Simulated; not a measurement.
Free-standing sheet of HfF₂ (a trial structure of the 1H type), cell area 7.978 Å²:

```yaml
crystal:
  lattice:
    - [3.03511, 0.00000, 0.00000]
    - [-1.51755, 2.62848, 0.00000]
    - [0.00000, 0.00000, 32.00000]
  periodic: [true, true, false]
  atoms:
    - { symbol: Hf, position: [0.00000, 0.00000, 0.50000] }
    - { symbol: F, position: [0.33333, 0.66667, 0.54460] }
    - { symbol: F, position: [0.33333, 0.66667, 0.45540] }
```

Theory: DFT PBE+D3(BJ), scalar-relativistic, plane waves, PAW. Plane waves to 420 eV, a k mesh through Γ of 12×12×1 on the computed 3-atom cell and Gaussian smearing (0.02 eV); no spin polarisation. The sheet is isolated along c (Coulomb cut-off).

In an external field along +c, atoms held, its energy changes by -2.791 meV a cell at +0.2 V/Å and by -2.791 meV at −0.2 V/Å.

(1) What dipole and polarisability along c does the sheet have?

(2) What thickness does that polarisability stand for?

(3) Predict the energy change at +0.35 V/Å.

Spin-orbit coupling is left out, which matters for the bands of heavy elements.

Results:

(1) ΔE = −pF − αF²/2. The odd part gives p = −[ΔE(+F) − ΔE(−F)]/(2F) = 0.0000 e·Å a cell (none within the accuracy). The even part gives α = −[ΔE(+F) + ΔE(−F)]/F² = 0.1396 e·Å²/V.

(2) α/(ε0·A) = 0.1396 × 180.95/7.978 = 3.17 Å. For a slab of thickness t and dielectric constant ε this equals t(1 − 1/ε), so it is the thickness over which the sheet would screen the field wholly.

(3) −p·0.35 − α·0.35²/2 = -8.55 meV; the calculation gives -8.55 meV, so the response is still linear.

Wall times with 3 atoms in the input: PBE+D3(BJ) single point (3 runs), 18 to 19 s each; PBE+D3(BJ) cell relaxation, 26 s. They ran on one thread (processor not recorded). The times give a sense of scale, and aren't a controlled comparison. The program was a development build.
